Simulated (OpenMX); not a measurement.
The system is CuO.

```xyz
2
Lattice="2.8363 0.0000 0.0000 -1.4182 2.4563 0.0000 0.0000 0.0000 2.7681" Properties=species:S:1:pos:R:3 pbc="T T T"
Cu    0.0000    0.0000    0.0000
O     1.4182    0.8188    1.3841
```

Measurements of this composition are mostly on another form, of space group No. 15.

Base run:

- Program: OpenMX 3.8.5
- Functional: PBE
- Potentials or basis: OpenMX 2013 PBE set, Cu6.0H-s3p2d2f1, O6.0-s3p2d2, grid cutoff 500 Ry
- k mesh: 11 × 11 × 11
- Occupations: fermi-dirac, width 0.05 eV
- Spin: no spin polarisation

Its results: pressure 1.0 GPa; largest force 0.012 eV/Å.

Q: The run is repeated on the same cell with these changes: potentials or basis from OpenMX 2013 PBE set, Cu6.0H-s3p2d2f1, O6.0-s3p2d2, grid cutoff 500 Ry to OpenMX 2013 PBE set, Cu6.0H-s2p2d1, O6.0-s2p2, grid cutoff 500 Ry. What comes out?

A: Pressure 3.2 GPa; largest force 0.012 eV/Å.

Caveats: the basis of atomic orbitals isn't converged, which shifts pressures, moduli and gaps; an odd number of electrons without spin polarisation forces a metal; a magnetic or distorted state may lie lower; the run has no spin polarisation; the transition metal has a single d function, too few for pressures, volumes and moments (some runs).

Of two timed runs behind this (PBE band structure; inputs of 2 atoms), the shorter took 2 min of wall time and the longer 2.9 min, on one thread of Arm Neoverse V2 or Intel Xeon Platinum 8259CL (Skylake/Cascade Lake). Launch command: `openmx CuO.dat -nt 1 > CuO.std`. The hosts were shared, so the times are rough.
